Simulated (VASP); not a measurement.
**CuO: equation of state with PBE**

Crystal: CuO.

```
CELL_PARAMETERS angstrom
0.00000 2.32725 2.32725
2.32725 0.00000 2.32725
2.32725 2.32725 0.00000
ATOMIC_POSITIONS crystal
Cu 0.00000 0.00000 0.00000
O 0.25000 0.25000 0.25000
```

Measurements of this composition are mostly on another form, of space group No. 15.

* Program: VASP 6.6.1
* Task: equation of state
* Functional: PBE
* Potentials or basis: VASP PAW PBE potentials, release 64 (Cu, O)
* Cutoff: 520 eV
* k mesh: 10 × 10 × 10
* Occupations: fermi-dirac, width 0.05 eV
* Spin: no spin polarisation
* Further INCAR settings: ALGO = Normal; EDIFF = 1e-07; NBANDS = 16

```
Equilibrium volume : 11.65 Å³/atom (rough: see the caveat)
Bulk modulus       : 136 GPa (rough)
```

Energy against volume, from the lowest point:
| volume (Å³/atom) | energy (meV/atom) |
| --- | --- |
| 11.848 | 0.00 |
| 12.100 | 5.52 |
| 12.353 | 14.77 |
| 12.605 | 27.31 |
| 12.857 | 42.72 |
| 13.109 | 60.72 |
| 13.361 | 80.96 |

All runs of the series together: 82 s on 1 thread of Intel(R) Xeon(R) 6975P-C (Granite Rapids), on a shared host.

Caveat: the minimum lies near or beyond the end of the volumes run; the run has no spin polarisation.
